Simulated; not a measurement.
Method: DFT PBE, scalar-relativistic, plane waves, PAW. Cutoff 420 eV, Γ-centred meshes of about 0.25 Å⁻¹ or finer for metals and 0.3 Å⁻¹ for insulators (2π included), Gaussian smearing. These runs have no spin polarisation.

These are static total energies at zero pressure.

Two forms of LaSc3F2 were relaxed alike.

1. Space group R-3m (No. 166), trigonal, a = 7.120 Å, c = 9.065 Å. La has 2 F at 2.48 Å and 12 Sc at 3.56–3.65 Å; around Sc lie 2 F at 2.13 Å, 8 Sc at 3.56–3.65 Å and 4 La at 3.56–3.65 Å; around F lie 3 Sc at 2.13 Å and 1 La at 2.48 Å.

2. Space group P-3m1 (No. 164), trigonal, a = 3.372 Å, c = 11.747 Å. Around La lie 6 F at 2.69 Å, 6 La at 3.37 Å and 6 Sc at 3.88 Å; around Sc on a site of symmetry 3m lie 3 F at 2.46 Å, 9 Sc at 3.18–3.37 Å and 3 La at 3.88 Å; Sc on a site of symmetry -3m has 12 Sc at 3.18–3.37 Å; around F lie 3 Sc at 2.46 Å and 3 La at 2.69 Å.

Question: Which is lower in energy, and by how much?

Answer: Cell 1 is lower, by 95 meV/atom. Cell 1 has space group R-3m (No. 166), 22.1 Å³/atom and no gap on its mesh; cell 2 has space group P-3m1 (No. 164), 19.3 Å³/atom and no gap. Counting F atoms around La and Sc (those within 1.25 times the shortest such distance or 1.15 times the sum of covalent radii; the shortest distance is added where it is long for a bond; a slash parts the counts of unlike sites), cell 1 has La 2, Sc 2 and cell 2 has La 6, Sc 3/6 from 4.5 Å. The lower one is the more open, so pressure narrows the difference. Both come from trial cells of a structure search, whose lowest cell (P4mm, 21.5 Å³/atom) lies 11 meV/atom below the lower of the two.

A magnetic state wasn't ruled out in cells without spin, among them P-3m1. Trial moments fell under 0.15 μB along the way in R-3m and P-3m1; another start might hold them. With atoms moved at random, cell 1 came back. Cell 2 had no clear such test and can be a saddle point. Some structure types and database cells were kept out of the candidates from the start, so a known form may be missing.

Wall time of the runs with 6 atoms in the input, where recorded: PBE single point (2 runs), 10 to 20 s each; PBE cell relaxation (3 runs), 20 s to 7.6 min each. They ran on one thread of Intel Xeon at 2.7 GHz. Launch command: `dft run input.yaml --threads 1 --pin off --max-ram 2560MiB --backend cpu --events-out ev --progress --plain --runs-dir out`. The times give a sense of scale, and aren't a controlled comparison. The hosts were shared, and the program was a development build.
